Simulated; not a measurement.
Sc started on a Zn site next to H started in the widest void in wurtzite ZnO, 97 atoms, charge +1

All numbers come from an electronic-structure code (PAW, plane waves, no spin–orbit coupling) at the single k point (¼, ¼, ¼) without its symmetry partners. The atoms were relaxed with PBEsol in a fixed cell; other functionals are single points on those atoms unless said otherwise. The valence top and gap of the host come from its small cell on a dense mesh, with the band extrema sought between the mesh points, lined up by the mean potential, PBEsol gap 0.70 eV, HSE06 gap 2.53 eV, r²SCAN gap 1.24 eV. The charge correction uses an assumed dielectric constant of 8.3.

Relaxed structure:

```cif
data_structure
_symmetry_space_group_name_H-M 'P 1'
_symmetry_Int_Tables_number 1
_cell_length_a 9.6898
_cell_length_b 11.1888
_cell_length_c 10.4290
_cell_angle_alpha 90.000
_cell_angle_beta 90.000
_cell_angle_gamma 90.000
_cell_volume 1130.68
loop_
_atom_site_label
_atom_site_type_symbol
_atom_site_fract_x
_atom_site_fract_y
_atom_site_fract_z
_atom_site_occupancy
Zn1 Zn 0.16687 0.08332 0.25043 1
Zn2 Zn 0.16361 0.08119 0.75097 1
Zn3 Zn 0.00009 0.33318 0.24859 1
Zn4 Zn 0.00007 0.33281 0.74962 1
Zn5 Zn 0.50005 0.08184 0.24393 1
Zn6 Zn 0.50005 0.08188 0.75169 1
Zn7 Zn 0.32945 0.33242 0.24260 1
Zn8 Zn 0.33116 0.33223 0.75402 1
Zn9 Zn 0.16575 0.58431 0.24917 1
Zn10 Zn 0.16628 0.58376 0.74960 1
Zn11 Zn 0.00001 0.83421 0.24913 1
Zn12 Zn 0.00000 0.83247 0.74972 1
Zn13 Zn 0.83317 0.08337 0.25040 1
Zn14 Zn 0.83647 0.08121 0.75102 1
Zn15 Zn 0.67057 0.33241 0.24259 1
Zn16 Zn 0.66901 0.33224 0.75410 1
Zn17 Zn 0.49999 0.58660 0.24648 1
Zn18 Zn 0.50010 0.58716 0.75416 1
Zn19 Zn 0.33292 0.83423 0.24892 1
Zn20 Zn 0.33284 0.83354 0.74955 1
Zn21 Zn 0.83432 0.58427 0.24924 1
Zn22 Zn 0.83381 0.58377 0.74965 1
Zn23 Zn 0.66712 0.83424 0.24896 1
Zn24 Zn 0.66724 0.83358 0.74956 1
Zn25 Zn 0.99991 0.16604 0.49952 1
Zn26 Zn 0.99992 0.16663 0.00108 1
Zn27 Zn 0.33669 0.16552 0.50127 1
Zn28 Zn 0.33249 0.16558 0.99841 1
Zn29 Zn 0.16105 0.41871 0.50019 1
Zn30 Zn 0.16516 0.41762 0.99855 1
Zn31 Zn 0.99983 0.66942 0.49902 1
Zn32 Zn 0.99988 0.66726 0.99941 1
Zn33 Zn 0.66309 0.16552 0.50138 1
Zn34 Zn 0.66736 0.16556 0.99836 1
Zn35 Zn 0.49990 0.41736 0.00280 1
Zn36 Zn 0.33042 0.66931 0.50010 1
Zn37 Zn 0.33191 0.66738 0.99997 1
Zn38 Zn 0.16669 0.91807 0.49942 1
Zn39 Zn 0.16622 0.91643 0.99998 1
Zn40 Zn 0.83875 0.41867 0.50020 1
Zn41 Zn 0.83468 0.41763 0.99864 1
Zn42 Zn 0.66929 0.66938 0.50010 1
Zn43 Zn 0.66782 0.66737 0.00006 1
Zn44 Zn 0.49986 0.91400 0.49978 1
Zn45 Zn 0.49988 0.91534 0.99825 1
Zn46 Zn 0.83307 0.91816 0.49941 1
Zn47 Zn 0.83352 0.91640 0.00001 1
O1 O 0.00005 0.16654 0.19046 1
O2 O 0.00006 0.16675 0.68847 1
O3 O 0.33298 0.16627 0.18787 1
O4 O 0.33080 0.16554 0.69313 1
O5 O 0.16508 0.41810 0.18785 1
O6 O 0.16767 0.41640 0.68882 1
O7 O 0.00003 0.66774 0.18878 1
O8 O 0.00005 0.66617 0.68807 1
O9 O 0.66711 0.16627 0.18780 1
O10 O 0.66930 0.16556 0.69317 1
O11 O 0.50007 0.41715 0.19411 1
O12 O 0.50008 0.41839 0.68984 1
O13 O 0.33268 0.66713 0.18947 1
O14 O 0.33382 0.66616 0.68875 1
O15 O 0.16669 0.91744 0.18930 1
O16 O 0.16633 0.91594 0.68849 1
O17 O 0.83509 0.41806 0.18793 1
O18 O 0.83249 0.41642 0.68885 1
O19 O 0.66741 0.66711 0.18957 1
O20 O 0.66631 0.66620 0.68878 1
O21 O 0.50004 0.91505 0.18724 1
O22 O 0.50003 0.91644 0.68864 1
O23 O 0.83338 0.91747 0.18933 1
O24 O 0.83374 0.91597 0.68847 1
O25 O 0.16972 0.08581 0.44051 1
O26 O 0.16569 0.08312 0.93953 1
O27 O 0.99990 0.33256 0.43810 1
O28 O 0.99990 0.33281 0.93844 1
O29 O 0.49989 0.07757 0.43229 1
O30 O 0.49989 0.08291 0.93993 1
O31 O 0.32777 0.33546 0.43455 1
O32 O 0.33386 0.33399 0.94147 1
O33 O 0.16616 0.58410 0.43889 1
O34 O 0.16636 0.58371 0.93843 1
O35 O 0.99987 0.83561 0.43859 1
O36 O 0.99987 0.83349 0.93876 1
O37 O 0.83001 0.08590 0.44050 1
O38 O 0.83414 0.08306 0.93955 1
O39 O 0.67214 0.33532 0.43452 1
O40 O 0.66597 0.33400 0.94153 1
O41 O 0.49984 0.58357 0.43977 1
O42 O 0.49987 0.58344 0.94172 1
O43 O 0.33248 0.83343 0.43839 1
O44 O 0.33262 0.83322 0.93845 1
O45 O 0.83352 0.58408 0.43895 1
O46 O 0.83338 0.58373 0.93848 1
O47 O 0.66725 0.83350 0.43841 1
O48 O 0.66711 0.83319 0.93846 1
Sc1 Sc 0.50001 0.41307 0.49769 1
H1 H 0.49985 0.22825 0.57021 1
```

Chemical potentials μ are those of reference phases of the elements at zero temperature by the same functional (the usual solids, diamond for C, grey Sn, and the molecules H2, N2, O2, F2, Cl2, Br2 and S8).

```csv
functional,E(defect) − E(host) − Σ nμ + q·E_VBM (eV),monopole (eV),alignment (eV),formation energy at E_F = VBM (eV),moment (μB),"wall time, shared host"
PBEsol,-3.61,0.24,0.03,-3.34,1.0,15 s on NVIDIA GB300 (relaxation)
```

Task: Estimate the formation energy and moment that HSE06 gives on these atoms.

Result: -4.03 eV at E_F = VBM (-4.32 eV before the monopole term 0.24 eV and the alignment 0.05 eV), moment 1.0 μB. r²SCAN gives -3.38 eV.

HSE06 one-electron levels near the gap (the ten most localised at most), from the host's valence top, not corrected for the charge's images:

| level (eV) | spin | filling | atoms sharing it | element of the atom with most weight |
| --- | --- | --- | --- | --- |
| -0.13 | up | 1.00 | 64.1 | spread |
| -0.12 | down | 1.00 | 64.9 | spread |
| -0.06 | up | 1.00 | 63.4 | spread |
| -0.05 | down | 1.00 | 65.5 | spread |
| 0.08 | up | 1.00 | 11.4 | H |
| 2.30 | down | 0.00 | 6.1 | H |

r²SCAN one-electron levels near the gap (the ten most localised at most), from the host's valence top, not corrected for the charge's images:

```csv
level (eV),spin,filling,atoms sharing it,element of the atom with most weight
-0.30,down,1.00,75.4,spread
-0.28,up,1.00,72.6,spread
-0.27,down,1.00,74.0,spread
-0.12,up,1.00,71.7,spread
-0.11,down,1.00,71.6,spread
-0.04,up,1.00,70.8,spread
-0.03,down,1.00,71.3,spread
0.03,up,1.00,14.6,H
1.23,down,0.00,7.5,H
```

All elements are taken at their own reference at once; growth conditions shift these energies, within the limits that competing phases set.

One k point and a cell of this size can leave errors of several tenths of an eV in such numbers.
